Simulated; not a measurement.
# NaGdS2 with basis.ecutwfc, scf.occupations.width changed

Level of theory: PBE+U (Gd 6 eV), collinear spin, scalar-relativistic; plane waves to 420 eV (PAW set soft_2), k-mesh 9×9×9. These are the settings of the reference run.

Cell:

```
Na Gd S
1.0
     2.01853    1.16540    6.69070
    -2.01853    1.16540    6.69070
     0.00000   -2.33080    6.69070
Na Gd S
1 1 2
Cartesian
  0.0000 0.0000 10.0360
  0.0000 0.0000 0.0000
  0.0000 0.0000 5.1595
  0.0000 0.0000 14.9126
```

The reference run of this cell is solved again as a single point with these keys changed:

| key | reference run | changed run |
| --- | --- | --- |
| basis.ecutwfc | 420 | 350 eV |
| scf.occupations.width | 0.02 | 0.1 |

Q: Does this change matter?

A: 

```
                                    quantity  reference run  changed run
energy, changed less reference (meV an atom)              0          4.9
                              pressure (GPa)            0.0          0.0
                        largest force (eV/Å)           0.00         0.00
                        gap on the mesh (eV)           2.02         2.02
                     moment of the cell (μB)           7.00         7.00
```

The energy moves by 4.9 meV an atom (0.02 eV for the cell). It took 13 iterations.

Caveats: the reference run: open f or d shells may hold a state above the lowest; a single point, atoms not relaxed again; semilocal functionals make gaps too small and can close them; the changed cutoff lies under the advised one, so the shift is an error of the basis.

Of two timed runs behind this (inputs of 4 atoms), the shorter needed 4.7 s of wall time and the longer 16 s, on 8 threads of Arm Neoverse V1. For example: PBE+U cell relaxation, 16 s. Launch command: `dft run input.yaml --threads 8 --pin off --max-ram 14336MiB --backend cpu --events-out ev --progress --plain --runs-dir out`. The hosts were shared, and the program was a development build.
